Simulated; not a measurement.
Computed with an electronic-structure code (plane waves, PAW, 420 eV cutoff): PBE, scalar-relativistic, no spin polarisation, 8×8×4 k-mesh, Gaussian smearing of 0.05 eV; PAW files: the program's generated set soft_2.

A crystal of composition XF3, relaxed at this level of theory, gives this pattern between 10° and 80°.

Cu Kα1 powder pattern (kinematic, no thermal factors).
```
2θ (°)  relative intensity
 24.08                  41
 24.46                  30
 27.32                 100
 34.60                   7
 43.06                  54
 44.41                  60
 49.32                   6
 49.94                  33
 50.14                   4
 51.75                  18
 55.80                   3
 56.37                   2
 63.58                  19
 67.51                  15
 68.19                   3
 68.52                   7
 69.53                  15
 72.98                   1
 73.47                   2
 77.49                   3
 78.93                   8
 79.88                  19
```

Question: Which lattice and cell does the pattern come from?

Answer: Hexagonal, space group P6_3/mmc (No. 194), a = 4.198 Å, b = 4.198 Å, c = 7.385 Å, α = 90.00°, β = 90.00°, γ = 120.00°. The line positions fix the lattice at most, not the space group, and lines under 1 % of the strongest aren't listed; this is the group of the computed cell.

A compound XF3 has these computed properties.

| Property | Result |
| --- | --- |
| Band gap | 5.81 eV |
| Smallest direct gap | 5.90 eV |
| Bader charges | X 2.35; F -0.77, -0.79 e |
| f electrons (orthogonalised atomic orbitals) | X 0.24 |
| Formation energy from the elements (0 K, uncorrected) | -4.12 eV/atom |
| Bulk modulus (Birch–Murnaghan) | 107 GPa |
| Pressure derivative B0′ | 5.0 |
| Shear modulus (Hill) | 20 GPa |
| Young's modulus | 58 GPa |
| Poisson's ratio | 0.41 |
| Elastically stable | yes |

Sites: X on 2c, F on 2b, F on 4f.

Question: Which element is X?
A. Ce
B. Pr
C. La
D. Ba

Answer: C. X is La, so the compound is LaF3.

The start was a prototype's sites filled with these elements; the Crystallography Open Database holds the compound in this structure.

Kohn–Sham gaps of semilocal functionals lie under measured ones, often by a third or more. No spin–orbit coupling, a notable omission for heavy elements.

Wall-clock times with 8 atoms in the input, where recorded: PBE fixed-volume relaxation (7 runs), 2.6 to 3.2 s each; PBE single point, 9.8 s; PBE elastic-constant run, 35 s. They ran on 4 threads of AMD EPYC 9B45 (Zen 5). Launch command: `dft run input.yaml --threads 4 --pin off --max-ram 8192MiB --backend cpu --events-out ev --progress --plain --runs-dir out`. Each time covers all that its run computed. The hosts were shared with other jobs. The program was a development build.
